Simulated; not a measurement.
# SiTe2: what a guessed cell relaxes into, part 3 of 3

Where does this trial cell of SiTe2 go when cell and atoms are let free?

DFT PBE, scalar-relativistic, plane waves, PAW. Earlier steps stand in the parts before.

### 5 Relaxing again on a mesh for the new cell

Contents of input.yaml:

```yaml
crystal:
  lattice:
    - [-1.8205444097, 1.8205444097, 5.637340416]
    - [1.8205444097, -1.8205444097, 5.637340416]
    - [1.8205444097, 1.8205444097, -5.637340416]
  atoms:
    - { symbol: Si, position: [0.0, 0.0, 0.0] }
    - { symbol: Te, position: [0.6440399866, 0.6440399866, 0.0] }
    - { symbol: Te, position: [0.3559600134, 0.3559600134, 0.0] }
basis:
  ecutwfc: 420
kpoints:
  mp_grid: { grid: [18, 18, 18] }
hamiltonian:
  xc: pbe
scf:
  occupations: { method: gaussian, width: 0.1 }
output:
  forces: true
  stress: true
  eigenvalues: true
  write_density: true
  write_potential: true
  elf: true
  volumetric_format: npy
relax:
  adjacent_minimum: "off"
  f_tol: 0.01
  max_steps: 80
  cell: { stress_tol: 0.05 }
```

Launch:

```console
dft run input.yaml --threads 1 --pin off --max-ram 2048MiB --backend cpu --events-out ev --progress --plain --runs-dir out
```

The program printed:

```text
Warning: RAYON_NUM_THREADS=1 ignored (pool sized by the plan → 1); use --threads N
basis.fft_grid_basis auto: the FFT boxes are laid along the combinations [[1, -1, 0], [0, 1, 0], [1, 0, 1]] of the cell's own vectors, 5.149, 6.197 and 3.641 Å long. The dense box has 36×45×25 points. Along the cell's own vectors, as sized, it would have 45×45×45, 2.25 times as many. Of the 16 symmetry operations that the crystal satisfies within crystal.symmetry.tolerance (time reversal apart; of a slab, those that keep its plane) the dense box along the cell's own vectors carries 16, and the one as laid loses 14 of those. basis.fft_grid_basis: typed keeps the cell's own vectors: state it where this run's energies or levels are differenced outside the engine with another run's, or held beside a run that keeps those vectors. Those combinations have planes normal to reciprocal vector 3, as the cell's own vectors have. Each planar average written beside output.write_density, output.write_potential has a row for each plane of the box: 25. The volumetric files lie along those combinations, not along the cell's own vectors: a cube or XSF file states them, and fields.json those of NumPy files.
Engine: dft, x86_64-unknown-linux-gnu
Pseudopotentials: kind: paw
Pseudopotential: Si, paw, valence charge 4, recommended cutoff 420 eV (normal), Si.paw
Pseudopotential: Te, paw, valence charge 16, recommended cutoff 420 eV (normal), Te.paw
Functional definition: PBE
  parameter kappa = 0.804
  parameter beta = 0.06672455060314922
  exchange = pbe_x(kappa = kappa, mu = beta*pi^2/3)
  correlation = pbe_c(beta = beta)
Crystal: 3 atoms, lattice volume = 74.737 Å³
Basis set: ecut = 420 eV, 1455 PW (Γ), FFT grids on a1−a2, a2, a1+a3, exchange–correlation on 72×90×50 points (8 copies of the dense FFT grid, shifted against one another)
Bands: 22, of which v1, the nominal top of the filled ones, is band 18 counted from 1 (17 counted from 0)
Symmetry: 16 space group operations
Space group: I4/mmm (ITA 139), of the structure as read, at distance tolerance 4.2e-5 Å
k-points: 480 of 5832
Non-local potential: Si, projectors of the file, l = 0: 2, l = 1: 2, l = 2: 2
Non-local potential: Te, projectors of the file, l = 0: 2, l = 1: 2, l = 2: 2, l = 3: 2
PAW form: soft (Blöchl's): semilocal exchange-correlation on the pseudo side does not see the compensation charge
PAW one-centre angular grid: Si, 110 points (default); XC on 64 Gauss nodes
PAW one-centre angular grid: Te, 590 points (default); XC on 64 Gauss nodes
Initial density: superposition of atomic densities (neutral atoms: chi_scale 0, normalization atom), corrected by the library's trained network
Initial wavefunctions: pseudopotential atomic-orbital guess
Functional: x = pbe(κ = 0.804, μ = 0.2195149727645171), c = pbe(β = 0.06672455060314922)
SCF iter   1: F=—  HF=-14594.428813 eV  |F-HF|=—  |Δ(HF+E_count)|=         —  Δρ=2.00e-3  dr2=2.01e-3  ethr=1.77e-3  ⟨swp⟩=6.2  Hψ=50271  notcnv=0
preconditioner: auto → Kerker (q_TF=auto, 2.416 Å⁻¹)  [metal: Δε(μ)=0.000 eV  Ē_g=7.652 eV  σ=0.100 eV  W_gap=0.00  n_scr=20 (ndim 8)  ℏωp=17.2 eV  f_vac=0.000  D(μ)=1.65/eV (n_scr^D=10)]
SCF iter   2: F=—  HF=-14594.427981 eV  |F-HF|=—  |Δ(HF+E_count)|=   8.32e-4  Δρ=1.21e-3  dr2=7.67e-4  ethr=5.58e-6  ⟨swp⟩=2.0  Hψ=23016  notcnv=0
SCF iter   3: F=—  HF=-14594.428286 eV  |F-HF|=—  |Δ(HF+E_count)|=   3.06e-4  Δρ=4.09e-4  dr2=1.12e-4  ethr=2.13e-6  ⟨swp⟩=2.8  Hψ=19323  notcnv=0
SCF iter   4: F=—  HF=-14594.428311 eV  |F-HF|=—  |Δ(HF+E_count)|=   2.44e-5  Δρ=1.32e-4  dr2=2.35e-5  ethr=3.11e-7  ⟨swp⟩=2.1  Hψ=14393  notcnv=0
SCF iter   5: F=—  HF=-14594.428298 eV  |F-HF|=—  |Δ(HF+E_count)|=   1.26e-5  Δρ=2.83e-5  dr2=1.92e-6  ethr=6.52e-8  ⟨swp⟩=2.0  Hψ=19104  notcnv=0
SCF iter   6: F=—  HF=-14594.428298 eV  |F-HF|=—  |Δ(HF+E_count)|=   1.40e-7  Δρ=1.49e-5  dr2=1.19e-7  ethr=5.33e-9  ⟨swp⟩=2.5  Hψ=16727  notcnv=0
SCF iter   7: F=-14594.428298 eV  HF=-14594.428298 eV  |F-HF|=1.47e-9  |Δ(HF+E_count)|=   7.31e-8  Δρ=2.40e-6  dr2=4.44e-9  ethr=2.78e-10  ⟨swp⟩=10.0  Hψ=79224  notcnv=0
SCF 1 converged in 7 iterations: F = -14594.428298 eV  dr2 = 4.44e-9
relax step   1: F+E_penalty+E_count = -14594.42829810 eV  Δ(F+E_penalty+E_count) = +0.000e0 eV  max|allowed force component| = 4.284e-3 eV/Å  Δτ_max = 0.0000 Å  P = -0.065 GPa  Ω = 74.737 Å³  (7 SCF iters, dr2 threshold 1.00e-7 eV, accepted)
Crystal: 3 atoms, lattice volume = 74.589 Å³
Initial density: handed on by an earlier stage of this run
Initial wavefunctions: those handed on with the density
iter 1 solved again at ethr=2.58e-8 eV; its pass at ethr=3.10e-3 eV (dr2=9.27e-6 eV) is discarded
SCF iter   1: F=—  HF=-14594.428375 eV  |F-HF|=—  |Δ(HF+E_count)|=         —  Δρ=6.32e-5  dr2=1.00e-5  ethr=2.58e-8  ⟨swp⟩=3.0  Hψ=61292  notcnv=0
preconditioner: auto → Kerker (q_TF=auto, 2.416 Å⁻¹)  [metal: Δε(μ)=0.009 eV  Ē_g=7.659 eV  σ=0.100 eV  W_gap=0.05  n_scr=20 (ndim 8)  ℏωp=17.2 eV  f_vac=0.000  D(μ)=1.65/eV (n_scr^D=10)]
SCF iter   2: F=—  HF=-14594.428368 eV  |F-HF|=—  |Δ(HF+E_count)|=   6.63e-6  Δρ=3.58e-5  dr2=3.03e-6  ethr=2.58e-8  ⟨swp⟩=1.1  Hψ=10604  notcnv=0
SCF iter   3: F=—  HF=-14594.428368 eV  |F-HF|=—  |Δ(HF+E_count)|=   4.41e-7  Δρ=7.61e-6  dr2=7.16e-8  ethr=8.42e-9  ⟨swp⟩=2.0  Hψ=12534  notcnv=0
SCF iter   4: F=-14594.428368 eV  HF=-14594.428368 eV  |F-HF|=2.16e-9  |Δ(HF+E_count)|=   4.97e-9  Δρ=2.30e-6  dr2=6.36e-9  ethr=7.50e-11  ⟨swp⟩=9.2  Hψ=70438  notcnv=0
SCF 2 converged in 4 iterations: F = -14594.428368 eV  dr2 = 6.36e-9
relax step   2: F+E_penalty+E_count = -14594.42836762 eV  Δ(F+E_penalty+E_count) = -6.952e-5 eV  max|allowed force component| = 1.027e-3 eV/Å  Δτ_max = 0.0020 Å  P = +0.022 GPa  Ω = 74.589 Å³  energy of the carried Pulay correction = +2.472e-5 eV  (4 SCF iters, dr2 threshold 2.70e-8 eV, accepted)
Initial wavefunctions: pseudopotential atomic-orbital guess (no wavefunctions were taken with the density)
iter 1 solved again at ethr=2.68e-7 eV; its pass at ethr=3.10e-3 eV (dr2=9.65e-5 eV) is discarded
SCF iter   1: F=—  HF=-14594.428347 eV  |F-HF|=—  |Δ(HF+E_count)|=         —  Δρ=3.10e-6  dr2=7.39e-9  ethr=2.68e-7  ⟨swp⟩=3.0  Hψ=77913  notcnv=0
eigensolver tolerance schedule: the retry pair's looser diagonalisation over-reported the residual by 13060.00 of it (diagonalisation noise at an unbounded share of the residual, at the tolerance the schedule requests for it); recorded, not acted on — ethr = c·dr2/N_el stays at c = 1.0e-1
preconditioner: auto → Kerker (q_TF=auto, 2.416 Å⁻¹)  [metal: Δε(μ)=0.010 eV  Ē_g=7.659 eV  σ=0.100 eV  W_gap=0.05  n_scr=20 (ndim 8)  ℏωp=17.2 eV  f_vac=0.000  D(μ)=1.65/eV (n_scr^D=10)]
SCF iter   2: F=—  HF=-14594.428342 eV  |F-HF|=—  |Δ(HF+E_count)|=   5.31e-6  Δρ=1.85e-6  dr2=3.60e-9  ethr=2.05e-11  ⟨swp⟩=3.3  Hψ=25887  notcnv=0
SCF iter   3: F=—  HF=-14594.428342 eV  |F-HF|=—  |Δ(HF+E_count)|=  4.89e-10  Δρ=7.06e-7  dr2=7.94e-10  ethr=1.00e-11  ⟨swp⟩=2.4  Hψ=19306  notcnv=0
SCF iter   4: F=—  HF=-14594.428342 eV  |F-HF|=—  |Δ(HF+E_count)|=  2.00e-11  Δρ=2.38e-7  dr2=1.11e-10  ethr=2.20e-12  ⟨swp⟩=2.0  Hψ=11722  notcnv=0
SCF iter   5: F=-14594.428342 eV  HF=-14594.428342 eV  |F-HF|=7.28e-12  |Δ(HF+E_count)|=    0.00e0  Δρ=3.91e-8  dr2=6.47e-13  ethr=1.00e-12  ⟨swp⟩=7.6  Hψ=53277  notcnv=0
SCF 3 converged in 5 iterations: F = -14594.428342 eV  dr2 = 6.47e-13
relax step   3: F+E_penalty+E_count = -14594.42834201 eV  Δ(F+E_penalty+E_count) = +2.561e-5 eV  max|allowed force component| = 1.024e-3 eV/Å  Δτ_max = 0.0000 Å  P = +0.022 GPa  Ω = 74.589 Å³  stress off target by 2.71e-2 GPa  SCF on the basis re-selected at this cell (its energy is not comparable with the rows above)  (5 SCF iters)
basis re-selected at this cell: Δ(F+E_penalty+E_count) = +2.561e-5 eV, ΔP = +0.000 GPa vs the last step (what re-selecting the basis moved, of the pressure what is left beyond the Pulay correction that the steps carried, after the strain that the cell walked since its last selection, with what the two solves' SCF thresholds leave and, on support functions, any second-order correction that the steps lacked; it is no measure of the basis error at this ecutwfc). This SCF's stress stands 2.71e-2 GPa from its target on what of the cell is left free (relax.cell.stress_tol is 5.00e-2 GPa) and its largest allowed force component is 1.02e-3 eV/Å (relax.f_tol is 1.00e-2 eV/Å): within both
SCF converged after 5 iterations
Free energy (F): -14594.428342 eV
Harris-Foulkes:  -14594.428342 eV  (|F-HF|=7.28e-12)
Internal energy: -14594.420100 eV  (E = F + TS)
E sigma→0 (E₀):  -14594.424221 eV
Entropy (-TS):   -0.008242 eV (-2.747 meV/atom)
Fermi energy:    10.582310 eV
--- Per-component energies (eV) ---
  E_band       = -451.275036
  E_kinetic    = 397.953049
  E_local      = -2339.518307  (includes V_loc(G=0)·N_el)
  E_nonlocal   = -595.174028
  E_hartree    = 1550.002506
  E_xc         = -303.267560
  E_vxc        = -254.250383  (∫ρ·V_xc dr)
  E_paw        = -9835.658359  (= ΣΔE_a)
  E_vpaw       = -760.289985  (= ΣTr[D̂ρ^β])
  E_aug_tail   = -0.000379  (compensation charges beyond the density's cutoff)
  E_ewald      = -3468.757023
  E_smearing   = -0.008242  (= −TS)
  E_closure    = 0.000000  (closes the sum)
  Σ components = -14594.428342   (vs F -14594.428342, Δ=0.00e0)
--- Forces (eV/Å), atoms counted from 1 ---
  atom   1  Si     0.00000000     0.00000000    -0.00000000
  atom   2  Te     0.00000000     0.00000000     0.00102366
  atom   3  Te     0.00000000    -0.00000000    -0.00102366
  max |Σ_I F_I| component: 8.67e-19 eV/Å
--- Stress (GPa, compression-positive) ---
        0.027148      -0.000000       0.000000
       -0.000000       0.027148       0.000000
        0.000000      -0.000000       0.011932
  P = ⅓ Tr σ = 0.0221 GPa (0.221 kbar)
--- Band table (eV; the first three rows and the last of 480) ---
  k-point 0: bands = ["-26.6611", "-26.6412", "-26.6412", "-26.6411", "-26.6353", "-26.6353", "-26.6341", "-26.6298", "-26.6207", "-26.6133", "-3.2366", "-0.2062", "3.0099", "8.3439", "9.0630", "9.0630", "9.6951", "9.6951", "9.7696", "13.9871", "14.9342", "15.3999"]
  k-point 1: bands = ["-26.6610", "-26.6414", "-26.6413", "-26.6404", "-26.6360", "-26.6354", "-26.6335", "-26.6292", "-26.6206", "-26.6135", "-3.1768", "-0.1732", "3.0622", "7.5968", "8.8066", "8.8381", "9.4856", "9.9168", "10.7323", "14.3283", "14.8322", "15.1383"]
  k-point 2: bands = ["-26.6606", "-26.6419", "-26.6409", "-26.6391", "-26.6379", "-26.6356", "-26.6315", "-26.6277", "-26.6206", "-26.6142", "-2.9987", "-0.0789", "3.2103", "6.7210", "8.0127", "8.3049", "8.9741", "11.0830", "11.6987", "14.0321", "14.5864", "15.1074"]
  k-point 479: bands = ["-26.6669", "-26.6482", "-26.6482", "-26.6352", "-26.6349", "-26.6291", "-26.6282", "-26.6282", "-26.6200", "-26.6139", "-2.2989", "-2.0769", "4.9500", "8.0882", "8.2688", "8.2688", "10.5145", "11.4686", "11.4686", "12.6216", "13.4449", "14.0010"]
--- Relaxed structure (2 steps of the walk, 2 accepted, 1 SCFs on fresh bases) ---
  F+E_penalty+E_count = -14594.42834201 eV   max|allowed force component| = 1.024e-3 eV/Å   (the final SCF, on the basis selected at the relaxed cell)
  cell:  # Å, volume = 74.5886 Å³
    - [-1.820078600637317, 1.820078600637317, 5.629009021019998]
    - [1.820078600637317, -1.820078600637317, 5.629009021019998]
    - [1.820078600637317, 1.820078600637317, -5.629009021019998]
  atoms:
    - { symbol: Si, position: [-3.6504402483249304e-36, -5.917916760706886e-35, -5.85591323246785e-35] }
    - { symbol: Te, position: [0.6442183928859699, 0.6442183928859699, 2.885910434680383e-34] }
    - { symbol: Te, position: [0.35578160711403, 0.35578160711403, 2.302201000577776e-34] }
```

Wall time 86 s (1 thread of Intel Xeon 6975P-C (Granite Rapids), shared host); peak memory 0.9 GiB.

Step by step:

| step | E - E(step 1) (eV/cell) | largest force component (eV/Å) | pressure (GPa) | volume (Å³) |
| --- | --- | --- | --- | --- |
| 1 | 0.0000 | 0.0043 | -0.07 | 74.74 |
| 2 | -0.0001 | 0.0010 | 0.02 | 74.59 |
| 3 | 0.0000 | 0.0010 | 0.02 | 74.59 |

Step 1 is the start. Step 3 repeats the geometry before it on a plane-wave basis chosen anew for that cell, so its energy need not be comparable with the rows above.

Lengths and angles in the start's conventional setting:

|  | before | after | change |
| --- | --- | --- | --- |
| a (Å) | 3.641 | 3.640 | 0.0 % |
| b (Å) | 3.641 | 3.640 | 0.0 % |
| c (Å) | 11.275 | 11.258 | -0.1 % |
| volume (Å³/atom) | 24.91 | 24.86 | -0.2 % |
| shortest distance (Å) | 3.044 | 3.043 | 0.0 % |
| space group (0.01 Å) | I4/mmm | I4/mmm | same |

Forces and stress were held to the start's 16 operations: a distortion of lower symmetry was not tested.

Axes a, b and c in the maps are those of this run's conventional cell (a, b, c = 3.640, 3.640, 11.258 Å).

Density in a lattice plane of the grid's cell (edges 3.64 and 11.26 Å, at 0.000 of the third edge), which holds Si and Te.

Values in e/Å³, 12 rows by 6 columns:
```
 0.29  0.24  0.13  0.10  0.13  0.24
 0.06  0.07  0.09  0.10  0.09  0.07
 0.35  0.24  0.10  0.06  0.10  0.23
13.44  2.77  0.29  0.10  0.29  2.76
 2.56  0.74  0.22  0.10  0.22  0.73
 0.19  0.15  0.10  0.08  0.10  0.15
 2.56  0.73  0.22  0.10  0.22  0.74
13.44  2.76  0.29  0.10  0.29  2.77
 0.35  0.23  0.10  0.06  0.10  0.24
 0.06  0.07  0.09  0.10  0.09  0.07
 0.29  0.24  0.13  0.10  0.13  0.24
 0.03  0.33  0.18  0.08  0.18  0.33
```
Columns run along the first of these edges and rows up along the second, over one cell in 6 and 12 even steps from the bottom left corner. Atoms in the plane (fractional): Si at (0.00, 0.00), Te at (0.00, 0.64), Te at (0.00, 0.36).

ELF in the same plane.

Values, 12 rows by 6 columns:
```
0.72 0.65 0.26 0.14 0.26 0.65
0.07 0.08 0.11 0.13 0.11 0.08
0.59 0.56 0.21 0.07 0.21 0.56
0.03 0.32 0.56 0.13 0.55 0.32
0.31 0.48 0.49 0.14 0.49 0.47
0.25 0.21 0.12 0.07 0.12 0.21
0.31 0.47 0.49 0.14 0.49 0.48
0.03 0.32 0.55 0.13 0.56 0.32
0.59 0.56 0.21 0.07 0.21 0.56
0.07 0.08 0.11 0.13 0.11 0.08
0.72 0.65 0.26 0.14 0.26 0.65
0.85 0.63 0.45 0.07 0.45 0.63
```
Columns run along the first of these edges and rows up along the second, over one cell in 6 and 12 even steps from the bottom left corner. Atoms in the plane (fractional): Si at (0.00, 0.00), Te at (0.00, 0.64), Te at (0.00, 0.36).

Both are smooth fields of the valence electrons: close to the nuclei they are not physical.

Outside the cores ELF peaks at 0.80 in the shell around Si, 0.8 Å from Si; 0.61 beside Te, off the lines to its neighbours, 1.3 Å from Te; 0.60 on the Te–Si line, 1.2 Å from Te.

### 6 Changed: xc revpbe, ecutwfc left out

Contents of input.yaml:

```yaml
crystal:
  lattice:
    - [-1.8200786006, 1.8200786006, 5.629009021]
    - [1.8200786006, -1.8200786006, 5.629009021]
    - [1.8200786006, 1.8200786006, -5.629009021]
  atoms:
    - { symbol: Si, position: [0.0, 0.0, 0.0] }
    - { symbol: Te, position: [0.6442183929, 0.6442183929, 0.0] }
    - { symbol: Te, position: [0.3557816071, 0.3557816071, 0.0] }
kpoints:
  mp_grid: { grid: [18, 18, 18] }
hamiltonian:
  xc: revpbe
scf:
  occupations: { method: gaussian, width: 0.1 }
output:
  forces: true
  eigenvalues: true
  stress: true
```

Launch:

```console
dft run input.yaml --threads 1 --pin off --max-ram 2048MiB --backend cpu --events-out ev --progress --plain --runs-dir out
```

The program printed (excerpt; [...] marks lines left out):

```text
Warning: RAYON_NUM_THREADS=1 ignored (pool sized by the plan → 1); use --threads N
[...]
[... 3 set-up lines as earlier in the session ...]
Functional definition: revPBE
[...]
Crystal: 3 atoms, lattice volume = 74.589 Å³
[...]
Fermi energy:    10.654079 eV
[...]
--- Forces (eV/Å), atoms counted from 1 ---
  atom   1  Si    -0.00000000     0.00000000     0.00000000
  atom   2  Te     0.00000000     0.00000000    -0.00114621
  atom   3  Te    -0.00000000     0.00000000     0.00114621
[...]
--- Stress (GPa, compression-positive) ---
        0.853372       0.000000      -0.000000
        0.000000       0.853372      -0.000000
        0.000000       0.000000       0.914969
  P = ⅓ Tr σ = 0.8739 GPa (8.739 kbar)
--- Band table (eV; the first three rows and the last of 480) ---
[... band rows left out ...]
[...]
```

It took 19 s on 1 thread of Intel Xeon 6975P-C (Granite Rapids), shared host; peak memory 0.83 GiB.

| run | ending | energy change | pressure (GPa) | gap (eV) | force (eV/Å) | cycles | time |
| --- | --- | --- | --- | --- | --- | --- | --- |
| step 5 | converged | - | 0.0 | 0.00 | 0.00 | - | 86 s |
| variant | converged | not comparable | 0.9 | 0.00 | 0.00 | 6 | 19 s |

After a change of functional the difference of the totals has no physical meaning; the pressure goes from 0.0 to 0.9 GPa. At this fixed cell a higher pressure means that this functional prefers a larger volume than the reference.

### 7 What came out

The summary covers parts 1 to 3. Changes of volume or cell count from the first structure of part 1.

```
                              quantity                                                                       value
symmetry at the end (tolerance 0.05 Å)                                                space group I4/mmm (No. 139)
                     conventional cell  a = 3.640 Å, b = 3.640 Å, c = 11.258 Å, α = 90.00°, β = 90.00°, γ = 90.00°
                                volume                                                               24.86 Å³/atom
              energy over the elements                                                               +0.43 eV/atom
                       gap on the mesh                                                                none (metal)
```

The space group I4/mmm (No. 139) is kept, and the volume per atom shrinks by 6.6 % from the first guess. With a positive formation energy it can't be a ground state. No finished test with a distortion of lower symmetry is shown, so the end may be a saddle point. Spin-orbit coupling is left out for Te.
